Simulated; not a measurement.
Elements on the sites of an ideal fcc lattice, at a guessed lattice constant:

```yaml
crystal:
  lattice:
    - [-3.72532, 3.72532, -3.72532]
    - [3.72532, 3.72532, 3.72532]
    - [3.72532, -3.72532, -3.72532]
  atoms:
    - { symbol: Ni, position: [0.00000, 0.00000, 0.00000] }
    - { symbol: Ni, position: [0.25000, 0.50000, 0.25000] }
    - { symbol: Ni, position: [0.00000, 0.75000, 0.25000] }
    - { symbol: Ni, position: [0.75000, 0.25000, 0.00000] }
    - { symbol: Cu, position: [0.25000, 0.00000, 0.75000] }
    - { symbol: Cu, position: [0.50000, 0.00000, 0.50000] }
    - { symbol: Cu, position: [0.50000, 0.75000, 0.75000] }
    - { symbol: Cu, position: [0.75000, 0.00000, 0.25000] }
    - { symbol: Os, position: [0.75000, 0.50000, 0.75000] }
    - { symbol: Os, position: [0.00000, 0.50000, 0.50000] }
    - { symbol: Os, position: [0.50000, 0.25000, 0.25000] }
    - { symbol: Os, position: [0.75000, 0.75000, 0.50000] }
    - { symbol: Ir, position: [0.00000, 0.25000, 0.75000] }
    - { symbol: Ir, position: [0.25000, 0.25000, 0.50000] }
    - { symbol: Ir, position: [0.50000, 0.50000, 0.00000] }
    - { symbol: Ir, position: [0.25000, 0.75000, 0.00000] }
```

Cell and atoms were relaxed without symmetry on coarser meshes and computed once more. Computed with DFT PBE, scalar-relativistic, plane waves, PAW.

Plane waves to 420 eV, a k mesh through Γ of 5×5×6 on the computed 16-atom cell and Gaussian smearing (0.10 eV); no spin polarisation.

The relaxation ran on 3×3×3 k points with a smearing of 0.1 eV, from sites shaken by 0.02 Å.

Q: What does the relaxation give?

A: A volume of 13.04 Å³/atom and no gap on the mesh. It lies 0.13 eV/atom above the elements' standard states (static lattices, no corrections for gases). The atoms leave their sites by 0.05 Å (root mean square) and 0.07 Å at most, and the cell stretches by up to 0.4 % at fixed volume.

```
Ni Cu Os Ir
1.0
    -3.75227    3.75300   -3.74030
     3.72619    3.71226    3.72563
     3.75688   -3.73833   -3.73024
Ni Cu Os Ir
4 4 4 4
Direct
  0.99334 0.99212 0.99603
  0.25398 0.49906 0.24951
  0.99831 0.74994 0.24937
  0.75900 0.25788 0.00638
  0.25608 0.99656 0.74350
  0.49396 0.99077 0.50228
  0.50794 0.76336 0.75412
  0.74893 0.99780 0.23910
  0.74706 0.49701 0.74540
  0.99344 0.49363 0.49412
  0.49875 0.24975 0.24870
  0.76085 0.75491 0.50423
  0.99132 0.24066 0.75042
  0.24866 0.25253 0.49093
  0.50124 0.49690 0.00409
  0.24896 0.75762 0.00449
```

The final mesh leaves forces up to 0.10 eV/Å and stresses up to 0.2 GPa: the relaxation ran on a coarser mesh, so the cell's shape, its bonds and its energy belong partly to that mesh.

Spin-orbit coupling is left out, which matters for the bands of heavy elements. Spin polarisation was left out, and a magnetic state may lie lower.

Cost: 2 runs of about 32 core-minutes in all (earlier runs that led there not counted), on Intel Xeon Platinum 8488C (Sapphire Rapids) (shared hosts).